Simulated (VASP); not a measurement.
## Co5Si22 (an interface model): single point with PBEsol

Co5Si22 (an interface model):

```
Si Co
1.0
     3.84030    0.00000    0.00000
    -1.92015    3.32579    0.00000
     0.00000    0.00000   35.02184
Si Co
22 5
Direct
  0.33333 0.66667 0.00000
  0.66667 0.33333 0.02238
  0.66667 0.33333 0.08953
  0.00000 0.00000 0.11192
  0.00000 0.00000 0.17906
  0.33333 0.66667 0.20145
  0.33333 0.66667 0.26860
  0.66667 0.33333 0.29098
  0.66667 0.33333 0.35813
  0.00000 0.00000 0.38051
  0.00000 0.00000 0.44766
  0.33333 0.66667 0.47005
  0.33333 0.66667 0.53715
  0.00000 0.00000 0.58112
  0.66667 0.33333 0.62509
  0.33333 0.66667 0.66906
  0.00000 0.00000 0.71304
  0.66667 0.33333 0.75701
  0.33333 0.66667 0.80098
  0.00000 0.00000 0.84495
  0.66667 0.33333 0.88893
  0.33333 0.66667 0.93290
  0.66667 0.33333 0.55913
  0.00000 0.00000 0.64708
  0.33333 0.66667 0.73502
  0.66667 0.33333 0.82297
  0.00000 0.00000 0.91091
```

The cell was built by a generator and needn't be a form met in nature.

```json
{
  "Program": "VASP 6.6.1",
  "Task": "single point",
  "Functional": "PBEsol",
  "Potentials or basis": "VASP PAW PBE potentials, release 64 (Si, Co)",
  "Cutoff": "520 eV",
  "k mesh": "8 × 8 × 1",
  "Occupations": "gaussian, width 0.05 eV",
  "Spin": "no spin polarisation",
  "Dipole correction": "no",
  "Further INCAR settings": "LREAL = Auto; ALGO = Fast; EDIFF = 1e-06; NBANDS = 86"
}
```

- Pressure: -4.0 GPa
- Largest force: 1.143 eV/Å
- Band gap on the k mesh: none (metal or under the smearing width)

Forces in eV/Å, atoms in the order of the input:
```
Si   0.000  0.000  0.048
Si   0.000  0.000 -0.114
Si   0.000  0.000  0.031
Si   0.000  0.000 -0.008
Si   0.000  0.000  0.002
Si   0.000  0.000 -0.005
Si   0.000  0.000  0.005
Si   0.000  0.000 -0.002
Si   0.000  0.000  0.008
Si   0.000  0.000 -0.031
Si   0.000  0.000  0.114
Si   0.000  0.000 -0.048
Si   0.000  0.000  1.143
Si   0.000  0.000 -0.869
Si   0.000  0.000  0.126
Si   0.000  0.000 -0.130
Si   0.000  0.000  0.182
Si   0.000  0.000 -0.182
Si   0.000  0.000  0.130
Si   0.000  0.000 -0.126
Si   0.000  0.000  0.869
Si   0.000  0.000 -1.143
Co   0.000  0.000  0.337
Co   0.000  0.000 -0.302
Co   0.000  0.000  0.000
Co   0.000  0.000  0.302
Co   0.000  0.000 -0.337
```

Stress tensor (GPa, compression positive):
```
-4.19  0.00  0.00
 0.00 -4.19  0.00
 0.00  0.00 -3.63
```

Levels at points of the mesh, in eV from the Fermi level:
```
           k point  band 63  band 64  band 65  band 66  band 67  band 68  band 69  band 70  band 71  band 72
(0.00, 0.00, 0.00)     0.81     1.11     1.33     1.35     1.35     1.46     1.66     1.87     1.94     2.08
(0.50, 0.00, 0.00)    -1.15    -1.06    -0.77    -0.72    -0.54    -0.54    -0.03    -0.02     0.49     0.68
```

Run time: 11 min on 1 thread of Intel(R) Xeon(R) 6975P-C (Granite Rapids), with other jobs on the host, peak memory 0.63 GiB.

Caveat: the PAW data sets were made with another functional, which shifts forces and pressure a little. Spin polarisation is off, so any magnetic state and its effect on volume and gap are missing.
